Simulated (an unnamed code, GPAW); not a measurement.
**A Li chain with two Ti atoms in line: relaxation, then transmission at several levels**

Wanted: T(E) of a Li chain with two Ti atoms in line at a relaxed geometry in two programs, beside the unrelaxed structure.

Main program and level: GPAW 26.7.0 and the unnamed code; unnamed-code plane waves; relaxation of the junction with the lead ends held, in the first sound run; inputs show where later runs differ.

**1. The structure**

The cell holds 14 atoms: 12 Li and 2 Ti. Cell: a = 9.000 Å, b = 9.000 Å, c = 39.899 Å, α = 90.0°, β = 90.0°, γ = 90.0°. Regions: left lead, 6 atoms (6 Li); channel, 2 atoms (2 Ti); right lead, 6 atoms (6 Li). Vacuum lies along a and b. The structure is stacked along c, and the current runs across the ab planes.

**2. Relaxation**

Transmission follows bond lengths closely, so the atoms between the held lead ends are relaxed first, from a slightly shaken start that lets symmetry break.

File input.yaml:

```yaml
crystal:
  lattice:
    - [9.0, 0.0, 0.0]
    - [0.0, 9.0, 0.0]
    - [0.0, 0.0, 39.8992]
  atoms:
    - { symbol: Li, position: [0.5, 0.5, 0.0369681598] }
    - { symbol: Li, position: [0.5, 0.5, 0.1109044793] }
    - { symbol: Li, position: [0.5, 0.5, 0.1848407988] }
    - { symbol: Li, position: [0.5, 0.5, 0.2587771183] }
    - { symbol: Li, position: [0.5023183992, 0.4967350861, 0.3315303387] }
    - { symbol: Li, position: [0.4902500981, 0.4988225595, 0.4075878261] }
    - { symbol: Ti, position: [0.5001102421, 0.5017061468, 0.4719467344] }
    - { symbol: Ti, position: [0.4970595138, 0.5088409557, 0.5281632903] }
    - { symbol: Li, position: [0.5012451769, 0.5091319361, 0.5932643368] }
    - { symbol: Li, position: [0.5003809817, 0.4982937349, 0.6675380909] }
    - { symbol: Li, position: [0.5, 0.5, 0.7412228817] }
    - { symbol: Li, position: [0.5, 0.5, 0.8151592012] }
    - { symbol: Li, position: [0.5, 0.5, 0.8890955207] }
    - { symbol: Li, position: [0.5, 0.5, 0.9630318402] }
kpoints:
  mp_grid: { grid: [1, 1, 2] }
hamiltonian:
  xc: pbe
scf:
  occupations: { method: fermi_dirac, width: 0.1 }
relax:
  f_tol: 0.03
  max_steps: 80
  constraints: [{ sites: [0, 1, 2, 3, 10, 11, 12, 13] }]
```

The run is started by

```console
> dft run input.yaml --threads 4 --pin off --max-ram 8192MiB --backend cpu --events-out ev --progress --plain --runs-dir out
```

Numbers of over 12 decimals in the logs are rounded to 6 here.

Log:

```text
Engine: dft, x86_64-unknown-linux-gnu
Pseudopotentials: kind: paw
Pseudopotential: Li, paw, valence charge 3, recommended cutoff 420 eV (normal), Li.paw
Pseudopotential: Ti, paw, valence charge 12, recommended cutoff 420 eV (normal), Ti.paw
Functional definition: PBE
  parameter kappa = 0.804
  parameter beta = 0.066725
  exchange = pbe_x(kappa = kappa, mu = beta*pi^2/3)
  correlation = pbe_c(beta = beta)
Crystal: 14 atoms, lattice volume = 3231.835 Å³
Basis set: ecut = 420 eV, 63033 PW (Γ), exchange–correlation on 128×128×540 points (8 copies of the dense FFT grid, shifted against one another)
Bands: 44, of which v1, the nominal top of the filled ones, is band 30 counted from 1 (29 counted from 0)
Symmetry: 1 space group operations
Space group: P1 (ITA 1), of the structure as read, at distance tolerance 1.5e-4 Å
k-points: 2
Non-local potential: Li, projectors of the file, l = 0: 3, l = 1: 2, l = 2: 1
Non-local potential: Ti, projectors of the file, l = 0: 3, l = 1: 2, l = 2: 3, l = 3: 1
PAW form: soft (Blöchl's): semilocal exchange-correlation on the pseudo side does not see the compensation charge
PAW one-centre angular grid: Li, 110 points (default); XC on 64 Gauss nodes
PAW one-centre angular grid: Ti, 590 points (default); XC on 64 Gauss nodes
Initial density: superposition of atomic densities (neutral atoms: chi_scale 0, normalization atom), corrected by the library's trained network
Initial wavefunctions: pseudopotential atomic-orbital guess
Functional: x = pbe(κ = 0.804, μ = 0.219515), c = pbe(β = 0.066725)
SCF iter   1: F=—  HF=-7435.680870 eV  |F-HF|=—  |Δ(HF+E_count)|=         —  Δρ=3.77e-3  dr2=1.11e0  ethr=1.77e-3  ⟨swp⟩=16.5  Hψ=520  notcnv=0
preconditioner: auto → LDOS  [metal: Δε(μ)=0.158 eV  Ē_g=1.493 eV  σ=0.100 eV  W_gap=0.37  n_scr=132 (ndim 8)  ℏωp=2.9 eV  f_vac=0.615  D(μ)=14.17/eV (n_scr^D=38)  β→1.0]
SCF iter   2: F=—  HF=-7435.696399 eV  |F-HF|=—  |Δ(HF+E_count)|=   1.55e-2  Δρ=5.40e-3  dr2=2.53e0  ethr=1.77e-3  ⟨swp⟩=3.0  Hψ=200  notcnv=0  recentre
SCF iter   3: F=—  HF=-7435.621027 eV  |F-HF|=—  |Δ(HF+E_count)|=   7.54e-2  Δρ=1.52e-3  dr2=1.25e-1  ethr=1.77e-3  ⟨swp⟩=3.0  Hψ=104  notcnv=0
SCF iter   4: F=—  HF=-7435.611153 eV  |F-HF|=—  |Δ(HF+E_count)|=   9.87e-3  Δρ=3.73e-4  dr2=1.21e-2  ethr=2.08e-4  ⟨swp⟩=2.0  Hψ=91  notcnv=0
SCF iter   5: F=—  HF=-7435.611893 eV  |F-HF|=—  |Δ(HF+E_count)|=   7.39e-4  Δρ=1.07e-4  dr2=4.96e-4  ethr=2.01e-5  ⟨swp⟩=2.0  Hψ=98  notcnv=0
SCF iter   6: F=—  HF=-7435.612418 eV  |F-HF|=—  |Δ(HF+E_count)|=   5.26e-4  Δρ=3.94e-5  dr2=4.14e-5  ethr=8.27e-7  ⟨swp⟩=2.5  Hψ=110  notcnv=0
SCF iter   7: F=—  HF=-7435.612465 eV  |F-HF|=—  |Δ(HF+E_count)|=   4.69e-5  Δρ=2.75e-5  dr2=5.61e-5  ethr=3.75e-8  ⟨swp⟩=6.0  Hψ=294  notcnv=0
SCF iter   8: F=-7435.612461 eV  HF=-7435.612468 eV  |F-HF|=6.84e-6  |Δ(HF+E_count)|=   2.52e-6  Δρ=1.87e-5  dr2=1.01e-5  ethr=3.75e-8  ⟨swp⟩=4.0  Hψ=300  notcnv=0
SCF 1 converged in 8 iterations: F = -7435.612461 eV  dr2 = 1.01e-5
  greatest PAW one-centre occupation: 1.000 electrons in one spin orbital (limit 2), on the Li atom at site 5 (counted from 0), in its partial waves of l = 0
relax step   1: F+E_penalty+E_count = -7435.61246078 eV  Δ(F+E_penalty+E_count) = +0.000e0 eV  max|allowed force component| = 3.662e0 eV/Å  Δτ_max = 0.0000 Å  (8 SCF iters, dr2 threshold 2.25e-5 eV, accepted)
Initial density: handed on by an earlier stage of this run
Initial wavefunctions: those handed on with the density
SCF iter   1: F=—  HF=-7436.623688 eV  |F-HF|=—  |Δ(HF+E_count)|=         —  Δρ=8.21e-3  dr2=9.78e0  ethr=3.10e-3  ⟨swp⟩=5.0  Hψ=229  notcnv=0
preconditioner: auto → LDOS  [metal: Δε(μ)=0.184 eV  Ē_g=1.604 eV  σ=0.100 eV  W_gap=0.43  n_scr=132 (ndim 8)  ℏωp=2.9 eV  f_vac=0.596  D(μ)=18.11/eV (n_scr^D=60)  β→1.0]
SCF iter   2: F=—  HF=-7436.456269 eV  |F-HF|=—  |Δ(HF+E_count)|=   1.67e-1  Δρ=5.91e-3  dr2=1.42e0  ethr=3.10e-3  ⟨swp⟩=3.0  Hψ=175  notcnv=0
SCF iter   3: F=—  HF=-7436.326441 eV  |F-HF|=—  |Δ(HF+E_count)|=   1.30e-1  Δρ=8.02e-4  dr2=3.37e-2  ethr=2.37e-3  ⟨swp⟩=2.0  Hψ=90  notcnv=0
SCF iter   4: F=—  HF=-7436.337716 eV  |F-HF|=—  |Δ(HF+E_count)|=   1.13e-2  Δρ=3.78e-4  dr2=2.45e-2  ethr=5.61e-5  ⟨swp⟩=4.0  Hψ=212  notcnv=0
SCF iter   5: F=—  HF=-7436.338545 eV  |F-HF|=—  |Δ(HF+E_count)|=   8.29e-4  Δρ=1.49e-4  dr2=3.75e-3  ethr=4.08e-5  ⟨swp⟩=1.0  Hψ=88  notcnv=0
SCF iter   6: F=—  HF=-7436.338865 eV  |F-HF|=—  |Δ(HF+E_count)|=   3.20e-4  Δρ=4.69e-5  dr2=8.37e-5  ethr=6.24e-6  ⟨swp⟩=1.5  Hψ=89  notcnv=0
SCF iter   7: F=-7436.338917 eV  HF=-7436.338932 eV  |F-HF|=1.48e-5  |Δ(HF+E_count)|=   6.67e-5  Δρ=1.16e-5  dr2=2.20e-5  ethr=1.40e-7  ⟨swp⟩=5.5  Hψ=273  notcnv=0
SCF 2 converged in 7 iterations: F = -7436.338917 eV  dr2 = 2.20e-5
relax step   2: F+E_penalty+E_count = -7436.33891734 eV  Δ(F+E_penalty+E_count) = -7.265e-1 eV  max|allowed force component| = 2.422e0 eV/Å  Δτ_max = 0.1945 Å  (7 SCF iters, dr2 threshold 1.00e-4 eV, accepted)
SCF iter   1: F=—  HF=-7436.685065 eV  |F-HF|=—  |Δ(HF+E_count)|=         —  Δρ=5.97e-3  dr2=5.52e0  ethr=3.10e-3  ⟨swp⟩=4.0  Hψ=210  notcnv=0
preconditioner: auto → LDOS  [metal: Δε(μ)=0.186 eV  Ē_g=1.650 eV  σ=0.100 eV  W_gap=0.43  n_scr=132 (ndim 8)  ℏωp=2.9 eV  f_vac=0.597  D(μ)=17.23/eV (n_scr^D=48)  β→1.0]
SCF iter   2: F=—  HF=-7436.559048 eV  |F-HF|=—  |Δ(HF+E_count)|=   1.26e-1  Δρ=2.48e-3  dr2=1.24e-1  ethr=3.10e-3  ⟨swp⟩=7.0  Hψ=205  notcnv=0
SCF iter   3: F=—  HF=-7436.546428 eV  |F-HF|=—  |Δ(HF+E_count)|=   1.26e-2  Δρ=6.13e-4  dr2=1.59e-2  ethr=2.06e-4  ⟨swp⟩=2.0  Hψ=174  notcnv=0
SCF iter   4: F=—  HF=-7436.547724 eV  |F-HF|=—  |Δ(HF+E_count)|=   1.30e-3  Δρ=2.25e-4  dr2=6.38e-3  ethr=2.66e-5  ⟨swp⟩=2.0  Hψ=90  notcnv=0
SCF iter   5: F=—  HF=-7436.548423 eV  |F-HF|=—  |Δ(HF+E_count)|=   6.99e-4  Δρ=7.60e-5  dr2=3.12e-4  ethr=1.06e-5  ⟨swp⟩=2.0  Hψ=95  notcnv=0
SCF iter   6: F=-7436.548493 eV  HF=-7436.548499 eV  |F-HF|=6.70e-6  |Δ(HF+E_count)|=   7.62e-5  Δρ=3.23e-5  dr2=4.39e-5  ethr=1.67e-7  ⟨swp⟩=4.5  Hψ=331  notcnv=0
SCF 3 converged in 6 iterations: F = -7436.548493 eV  dr2 = 4.39e-5
relax step   3: F+E_penalty+E_count = -7436.54849256 eV  Δ(F+E_penalty+E_count) = -2.096e-1 eV  max|allowed force component| = 1.458e0 eV/Å  Δτ_max = 0.2000 Å  (6 SCF iters, dr2 threshold 1.00e-4 eV, accepted)
[...]
relax step   4: F+E_penalty+E_count = -7436.63043551 eV  Δ(F+E_penalty+E_count) = -8.194e-2 eV  max|allowed force component| = 1.225e0 eV/Å  Δτ_max = 0.1990 Å  (7 SCF iters, dr2 threshold 1.00e-4 eV, accepted)
[...]
relax step   5: F+E_penalty+E_count = -7436.70940624 eV  Δ(F+E_penalty+E_count) = -7.897e-2 eV  max|allowed force component| = 1.749e-1 eV/Å  Δτ_max = 0.1916 Å  (6 SCF iters, dr2 threshold 1.00e-4 eV, accepted)
[...]
relax step   6: F+E_penalty+E_count = -7436.76011412 eV  Δ(F+E_penalty+E_count) = -5.071e-2 eV  max|allowed force component| = 6.533e-2 eV/Å  Δτ_max = 0.1951 Å  (7 SCF iters, dr2 threshold 1.91e-6 eV, accepted)
[...]
relax step   7: F+E_penalty+E_count = -7436.78652502 eV  Δ(F+E_penalty+E_count) = -2.641e-2 eV  max|allowed force component| = 2.989e-2 eV/Å  Δτ_max = 0.2000 Å  (10 SCF iters, accepted)
[...]
relax step   8: F+E_penalty+E_count = -7436.79170783 eV  Δ(F+E_penalty+E_count) = -5.183e-3 eV  max|allowed force component| = 1.273e-2 eV/Å  Δτ_max = 0.1823 Å  (10 SCF iters, accepted)
[...]
relax step   9: F+E_penalty+E_count = -7436.79276503 eV  Δ(F+E_penalty+E_count) = -1.057e-3 eV  max|allowed force component| = 6.359e-3 eV/Å  Δτ_max = 0.0425 Å  (9 SCF iters, accepted)
SCF iter   1: F=—  HF=-7436.808400 eV  |F-HF|=—  |Δ(HF+E_count)|=         —  Δρ=1.44e-3  dr2=8.66e-2  ethr=1.66e-3  ⟨swp⟩=4.5  Hψ=200  notcnv=0
preconditioner: auto → LDOS  [metal: Δε(μ)=0.175 eV  Ē_g=1.652 eV  σ=0.100 eV  W_gap=0.36  n_scr=132 (ndim 8)  ℏωp=2.9 eV  f_vac=0.587  D(μ)=13.06/eV (n_scr^D=38)  β→1.0]
SCF iter   2: F=—  HF=-7436.811181 eV  |F-HF|=—  |Δ(HF+E_count)|=   2.78e-3  Δρ=1.25e-3  dr2=7.45e-2  ethr=1.44e-4  ⟨swp⟩=3.0  Hψ=202  notcnv=0
SCF iter   3: F=—  HF=-7436.793920 eV  |F-HF|=—  |Δ(HF+E_count)|=   1.73e-2  Δρ=2.99e-4  dr2=4.48e-3  ethr=1.24e-4  ⟨swp⟩=2.0  Hψ=129  notcnv=0
SCF iter   4: F=—  HF=-7436.793856 eV  |F-HF|=—  |Δ(HF+E_count)|=   6.37e-5  Δρ=1.35e-4  dr2=1.04e-3  ethr=7.47e-6  ⟨swp⟩=2.0  Hψ=132  notcnv=0
SCF iter   5: F=—  HF=-7436.793944 eV  |F-HF|=—  |Δ(HF+E_count)|=   8.81e-5  Δρ=5.96e-5  dr2=2.09e-4  ethr=1.73e-6  ⟨swp⟩=2.0  Hψ=114  notcnv=0
SCF iter   6: F=—  HF=-7436.793951 eV  |F-HF|=—  |Δ(HF+E_count)|=   7.12e-6  Δρ=3.03e-5  dr2=6.37e-5  ethr=3.48e-7  ⟨swp⟩=2.0  Hψ=92  notcnv=0
SCF iter   7: F=—  HF=-7436.794072 eV  |F-HF|=—  |Δ(HF+E_count)|=   1.20e-4  Δρ=6.95e-6  dr2=1.25e-6  ethr=1.06e-7  ⟨swp⟩=2.0  Hψ=114  notcnv=0
SCF iter   8: F=—  HF=-7436.794072 eV  |F-HF|=—  |Δ(HF+E_count)|=   8.21e-7  Δρ=3.71e-6  dr2=7.78e-7  ethr=2.08e-9  ⟨swp⟩=3.0  Hψ=166  notcnv=0
SCF iter   9: F=-7436.794073 eV  HF=-7436.794073 eV  |F-HF|=1.19e-9  |Δ(HF+E_count)|=   9.43e-8  Δρ=1.14e-6  dr2=5.26e-8  ethr=1.67e-10  ⟨swp⟩=5.0  Hψ=338  notcnv=0
SCF 10 converged in 9 iterations: F = -7436.794073 eV  dr2 = 5.26e-8
relax step  10: F+E_penalty+E_count = -7436.79407258 eV  Δ(F+E_penalty+E_count) = -1.308e-3 eV  max|allowed force component| = 1.045e-2 eV/Å  Δτ_max = 0.0970 Å  (9 SCF iters, accepted)
SCF converged after 9 iterations
Free energy (F): -7436.794073 eV
Harris-Foulkes:  -7436.794073 eV  (|F-HF|=1.19e-9)
Internal energy: -7436.347994 eV  (E = F + TS)
E sigma→0 (E₀):  -7436.571034 eV
Entropy (-TS):   -0.446078 eV (-31.863 meV/atom)
Fermi energy:    -2.672597 eV
--- Per-component energies (eV) ---
  E_band       = -1940.262383
  E_kinetic    = 788.059951
  E_local      = -10269.892819  (includes V_loc(G=0)·N_el)
  E_nonlocal   = -371.707326
  E_hartree    = 4393.481867
  E_xc         = -293.805008
  E_vxc        = -370.082880  (∫ρ·V_xc dr)
  E_paw        = -2354.033320  (= ΣΔE_a)
  E_vpaw       = -503.604170  (= ΣTr[D̂ρ^β])
  E_aug_tail   = 0.000426  (compensation charges beyond the density's cutoff)
  E_ewald      = 671.548234
  E_smearing   = -0.446078  (= −TS)
  E_closure    = 0.000000  (closes the sum)
  Σ components = -7436.794073   (vs F -7436.794073, Δ=0.00e0)
--- Forces (eV/Å), atoms counted from 1 ---
  atom   1  Li    -0.00001484    -0.00006901     0.00052574
  atom   2  Li    -0.00417918     0.00030692    -0.00046775
  atom   3  Li     0.02633461    -0.00151382     0.00464490
  atom   4  Li    -0.02979510    -0.00075564     0.19343322
  atom   5  Li     0.00507424     0.00170732    -0.00396290
  atom   6  Li    -0.00135024    -0.00090523     0.00168875
  atom   7  Ti     0.00244724     0.00074520     0.00942162
  atom   8  Ti    -0.00163750    -0.00217580    -0.01044632
  atom   9  Li     0.00275758     0.00010604    -0.00394055
  atom  10  Li    -0.00496842    -0.00323494     0.00453551
  atom  11  Li     0.01375055     0.02474346    -0.19073520
  atom  12  Li    -0.00987611    -0.02292746    -0.00476770
  atom  13  Li     0.00146463     0.00364158     0.00064280
  atom  14  Li     0.00007591    -0.00001380    -0.00055978
  max |Σ_I F_I| component: 3.45e-4 eV/Å
--- Relaxed structure (10 steps of the walk, 10 accepted, 0 SCFs on fresh bases) ---
  F+E_penalty+E_count = -7436.79407258 eV   max|allowed force component| = 1.045e-2 eV/Å
  atoms:
    - { symbol: Li, position: [0.5, 0.5, 0.0369681598] }
    - { symbol: Li, position: [0.5, 0.5, 0.1109044793] }
    - { symbol: Li, position: [0.5, 0.5, 0.184841] }
    - { symbol: Li, position: [0.5, 0.5, 0.2587771183] }
    - { symbol: Li, position: [0.634964, 0.490847, 0.331224] }
    - { symbol: Li, position: [0.446316, 0.492338, 0.397915] }
    - { symbol: Ti, position: [0.491391, 0.501024, 0.475102] }
    - { symbol: Ti, position: [0.504031, 0.509122, 0.522410] }
    - { symbol: Li, position: [0.531040, 0.544938, 0.599627] }
    - { symbol: Li, position: [0.451535, 0.382050, 0.667814] }
    - { symbol: Li, position: [0.5, 0.5, 0.7412228817] }
    - { symbol: Li, position: [0.5, 0.5, 0.8151592012] }
    - { symbol: Li, position: [0.5, 0.5, 0.8890955207] }
    - { symbol: Li, position: [0.5, 0.5, 0.9630318402] }
```

It took 37 s on 4 threads of Intel Xeon 6975P-C (Granite Rapids), shared host; peak memory 2.7 GiB.

Relaxation path:

| step | energy less that of the first step (eV) | largest force component (eV/Å) |
| --- | --- | --- |
| 1 | 0.0000 | 3.6620 |
| 2 | -0.7265 | 2.4222 |
| 3 | -0.9360 | 1.4580 |
| 4 | -1.0180 | 1.2252 |
| 5 | -1.0969 | 0.1749 |
| 6 | -1.1477 | 0.0653 |
| 7 | -1.1741 | 0.0299 |
| 8 | -1.1792 | 0.0127 |
| 9 | -1.1803 | 0.0064 |
| 10 | -1.1816 | 0.0104 |

The atoms that moved most (Å):

| atom | dx | dy | dz | length |
| --- | --- | --- | --- | --- |
| Li5 | 1.194 | -0.053 | -0.012 | 1.195 |
| Li10 | -0.440 | -1.046 | 0.011 | 1.135 |
| Li6 | -0.395 | -0.058 | -0.386 | 0.556 |
| Li9 | 0.268 | 0.322 | 0.254 | 0.490 |
| Ti8 | 0.063 | 0.003 | -0.230 | 0.238 |
| Ti7 | -0.078 | -0.006 | 0.126 | 0.148 |

This step gave:

| Item | Value |
| --- | --- |
| free energy | -7436.7941 eV |
| smearing term TS | 0.4461 eV |
| symmetry operations | 1 |

The relaxation lowered the energy of the cell by 1.18 eV.

(Continued in part 2 of 4.)

[Logs are printed without paths, hosts, clocks, repeated set-up lines and the standing remarks that a program may print on its own settings, such as how far it seeks lower states.]

[Hosts, paths, dates, database ids (printed as entryN), source tags and the programs' standing remarks are cut or masked in the printed files.]
